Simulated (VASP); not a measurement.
Write the native input for VASP 6.6.1 that does the following.

| Quantity | Value |
| --- | --- |
| Task | single point |
| Functional | PBE |
| Potentials or basis | VASP PAW PBE potentials, release 64 (Si, H, N) |
| Cutoff | 400 eV |
| k mesh | 1 × 1 × 1 |
| Occupations | gaussian, width 0.05 eV |
| Spin | no spin polarisation |
| Further INCAR settings | LREAL = Auto; ALGO = Normal; EDIFF = 1e-07; ISYM = 0 |

The structure of Si48H19N lies in POSCAR:

```
Si48H19N                                
1.0
    7.6805938572      7.6805938572      0.0000000000
   -7.6805938572      7.6805938572      0.0000000000
    0.0000000000      0.0000000000     23.4276500000
  Si              H               N             
    48    19     1
Selective dynamics
Direct
     0.6851794889148100    0.3140400723721484    0.4100553726282845   T   T   T
     0.8143850673155085    0.6879793429571602    0.4084663276597889   T   T   T
     0.0404725952311743    0.9594892764457472    0.4419271893592845   T   T   T
     0.3117461694232847    0.1852423088454261    0.4085285014394391   T   T   T
     0.9604301001548994    0.5426328194156191    0.4383250524298113   T   T   T
     0.1939341693217174    0.8058043515213013    0.4179505150100309   T   T   T
     0.4564929902206290    0.0383578907224595    0.4385281051083125   T   T   T
     0.5387572875382201    0.4609589629521272    0.4380632238131816   T   T   T
     0.8747236950041266    0.3896627779967982    0.3774572390436879   T   T   T
     0.8903478910299891    0.8767828120301202    0.3780922949260916   T   T   T
     0.1229720073854626    0.1096075276865983    0.3780225242701907   T   T   T
     0.3881138277887579    0.3747575124669694    0.3761756305158031   T   T   T
     0.1110493790592058    0.6277635876420390    0.3755934765396952   T   T   T
     0.3715618378175700    0.8886047371935875    0.3751841224752058   T   T   T
     0.6097324288592545    0.1242906984713996    0.3777823426980587   T   T   T
     0.6248503618876814    0.6116819459914288    0.3761421146007941   T   T   T
     0.9994116479777874    0.2497426549375056    0.3249844072851032   T   T   T
     0.9998580137216604    0.7503179019767627    0.3118828979916823   T   T   T
     0.2494844021656841    0.0003874628881755    0.3116793636925760   T   T   T
     0.5000309616724165    0.2496493209051923    0.3117597336091413   T   T   T
     0.2491679030874617    0.5003639365070073    0.3241694556289229   T   T   T
     0.4994138691089004    0.7505914454618493    0.3240691343816577   T   T   T
     0.7500332783751412    0.0002836729923906    0.3250792972377918   T   T   T
     0.7499898083670768    0.5000140577388121    0.3116630682405161   T   T   T
     0.8727001884915059    0.1270132612239416    0.2649092486859055   T   T   T
     0.8763618353046057    0.6246370010408782    0.2561508929290398   T   T   T
     0.1230676203005856    0.8768371759432835    0.2559251791913114   T   T   T
     0.3754049682781783    0.1237044923187729    0.2560481332807447   T   T   T
     0.1259277878068356    0.3727673135284217    0.2647499899110854   T   T   T
     0.3730948438021900    0.6266723337022728    0.2643923161349334   T   T   T
     0.6271415211085266    0.8738802946488249    0.2647436272443382   T   T   T
     0.6241307236715944    0.3756822160203393    0.2559903043316134   T   T   T
     0.7515060838728499    0.2484442511993160    0.2021245495043130   T   T   T
     0.7485125905707670    0.7515907892089181    0.2022977305845691   T   T   T
     0.9955416641181637    0.0043715840996584    0.2025908445441548   T   T   T
     0.2483767943871271    0.2515752253918794    0.2022794342831525   T   T   T
     0.0036249678956490    0.4964386090400488    0.2027780477010011   T   T   T
     0.2509946207022284    0.7489913241987532    0.2022953399251816   T   T   T
     0.5035948725082978    0.9963062704181677    0.2027641088300966   T   T   T
     0.4962789649644072    0.5036268232703069    0.2027095015792516   T   T   T
     0.8750000000000000    0.3750000000000000    0.1455075519999980   F   F   F
     0.8750000000000000    0.8750000000000000    0.1455075519999980   F   F   F
     0.1250000000000000    0.1250000000000000    0.1455075519999980   F   F   F
     0.3750000000000000    0.3750000000000000    0.1455075519999980   F   F   F
     0.1250000000000000    0.6250000000000000    0.1455075519999980   F   F   F
     0.3750000000000000    0.8750000000000000    0.1455075519999980   F   F   F
     0.6250000000000000    0.1250000000000000    0.1455075519999980   F   F   F
     0.6250000000000000    0.6250000000000000    0.1455075519999980   F   F   F
     0.9516281893000027    0.2983718106999973    0.1067115139999970   F   F   F
     0.7983718106999973    0.4516281893000027    0.1067115139999970   F   F   F
     0.9516281893000027    0.7983718106999973    0.1067115139999970   F   F   F
     0.7983718106999973    0.9516281893000027    0.1067115139999970   F   F   F
     0.2016281893000027    0.0483718106999973    0.1067115139999970   F   F   F
     0.0483718106999973    0.2016281893000027    0.1067115139999970   F   F   F
     0.4516281893000027    0.2983718106999973    0.1067115139999970   F   F   F
     0.2983718106999973    0.4516281893000027    0.1067115139999970   F   F   F
     0.2016281893000027    0.5483718106999973    0.1067115139999970   F   F   F
     0.0483718106999973    0.7016281893000027    0.1067115139999970   F   F   F
     0.4516281893000027    0.7983718106999973    0.1067115139999970   F   F   F
     0.2983718106999973    0.9516281893000027    0.1067115139999970   F   F   F
     0.7016281893000027    0.0483718106999973    0.1067115139999970   F   F   F
     0.5483718106999973    0.2016281893000027    0.1067115139999970   F   F   F
     0.7016281893000027    0.5483718106999973    0.1067115139999970   F   F   F
     0.5483718106999973    0.7016281893000027    0.1067115139999970   F   F   F
     0.3124988811474721    0.6791983091224569    0.4908954980654218   T   T   T
     0.1779605444247490    0.7244975200161422    0.5182807220776476   T   T   T
     0.2954046154763891    0.8236700347718376    0.5138511830628655   T   T   T
     0.2515553241534376    0.7516763724139394    0.4936693714678776   T   T   T
```

The cell was built by a generator and needn't be a form met in nature.

These files were run (other wordings do the same):

INCAR

```
SYSTEM = Si48H19N
ALGO = Normal
EDIFF = 1E-7
ENCUT = 400
GGA = PE
ISIF = 2
ISMEAR = 0
ISYM = 0
LASPH = .True.
LCHARG = .False.
LREAL = Auto
LWAVE = .False.
NCORE = 4
NELM = 60
PREC = Accurate
SIGMA = 0.05
```

KPOINTS

```
k-points
0
Gamma
  1 1 1
  0 0 0
```

Potentials or basis: VASP PAW PBE potentials, release 64 (Si, H, N).

Command:

```sh
$ cat potpaw_PBE.64/Si/POTCAR potpaw_PBE.64/H/POTCAR potpaw_PBE.64/N/POTCAR > POTCAR
$ mpirun -np 8 vasp_gam > vasp.out
```

Results of the run:

The largest force is 0.376 eV/Å. The band gap on the k mesh is 0.46 eV, direct.

Wall time 2.4 min on 8 MPI ranks on Intel(R) Xeon(R) Platinum 8488C (Sapphire Rapids), with other jobs on the host, peak memory 0.34 GiB a rank.
